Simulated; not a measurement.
The cell is BaCd₂As₂, CaAl2Si2 type; cell and atoms were relaxed with r2SCAN. It is trigonal, P-3m1 (No. 164); conventional cell a = 4.549 Å, c = 7.734 Å, 27.72 Å³ an atom. Around Ba lie 6 As at 3.33 Å; around Cd lie 4 As at 2.75–2.82 Å; around As lie 4 Cd at 2.75–2.82 Å and 3 Ba at 3.33 Å.

```
Ba Cd As
1.0
     4.54871    0.00000    0.00000
    -2.27435    3.93930    0.00000
     0.00000    0.00000    7.73362
Ba Cd As
1 2 2
Direct
  0.00000 0.00000 0.00000
  0.33333 0.66667 0.62910
  0.66667 0.33333 0.37090
  0.33333 0.66667 0.26424
  0.66667 0.33333 0.73576
```

4 runs of the program on this cell differ in the functional (and in the settings that go with it). Levels are in eV from each run's valence top; v1 is the last filled band, c1 the first empty one.

Run A, mean stress -0.5 GPa (compression positive):

| point | v2 | v1 | c1 | c2 |
| --- | --- | --- | --- | --- |
| Γ | 0.00 | 0.00 | 1.78 | 1.96 |
| M | -1.99 | -1.41 | 2.32 | 4.35 |
| K | -1.84 | -1.58 | 4.37 | 4.37 |

Run B, mean stress +1.0 GPa (compression positive):

| point | v2 | v1 | c1 | c2 |
| --- | --- | --- | --- | --- |
| Γ | 0.00 | 0.00 | 0.26 | 0.48 |
| M | -1.76 | -1.25 | 0.98 | 2.75 |
| K | -1.61 | -1.34 | 2.65 | 2.65 |

Run C, mean stress -3.7 GPa (compression positive):

| point | v2 | v1 | c1 | c2 |
| --- | --- | --- | --- | --- |
| Γ | 0.00 | 0.00 | 0.06 | 0.33 |
| M | -1.77 | -1.26 | 0.89 | 2.65 |
| K | -1.63 | -1.35 | 2.55 | 2.55 |

Run D, mean stress 0.0 GPa (compression positive):

| point | v2 | v1 | c1 | c2 |
| --- | --- | --- | --- | --- |
| Γ | 0.00 | 0.00 | 0.72 | 0.82 |
| M | -1.79 | -1.26 | 1.26 | 3.13 |
| K | -1.62 | -1.37 | 3.06 | 3.06 |

Problem. Match the runs to LDA, PBE, r2SCAN, r2SCAN0.

Solution. A is r2SCAN0, B is PBE, C is LDA, D is r2SCAN. In order of the gap: LDA 0.06, PBE 0.26, r2SCAN 0.71, r2SCAN0 1.78 eV. The stress vanishes for r2SCAN, which relaxed the cell.

All values are calculated for a non-magnetic cell, which may be hypothetical.

Spin-orbit coupling is left out.

The program warns that its thresholds are loose for a hybrid's stress.

Gaps or overlaps of about a tenth of an eV are at the limit of these meshes: between the points read a gap can be smaller or closed.

The meshes of the hybrids are coarse, so their gaps aren't converged to the digits shown.

Wall time of the runs with 5 atoms in the input: LDA single point, 2.3 s; PBE band structure, 4 s; r2SCAN single point, 4.8 s; PBE relaxation, 17 s; r2SCAN relaxation, 17 s; r2SCAN0 single point, 3.2 min. They ran on 4 threads of Intel Xeon Platinum 8375C (Ice Lake). Launch command: `dft run input.yaml --threads 4 --pin off --max-ram 7372MiB --backend cpu --events-out ev --progress --plain --runs-dir out`. Each time covers all that its run computed. The hosts were shared, and the program was a development build.
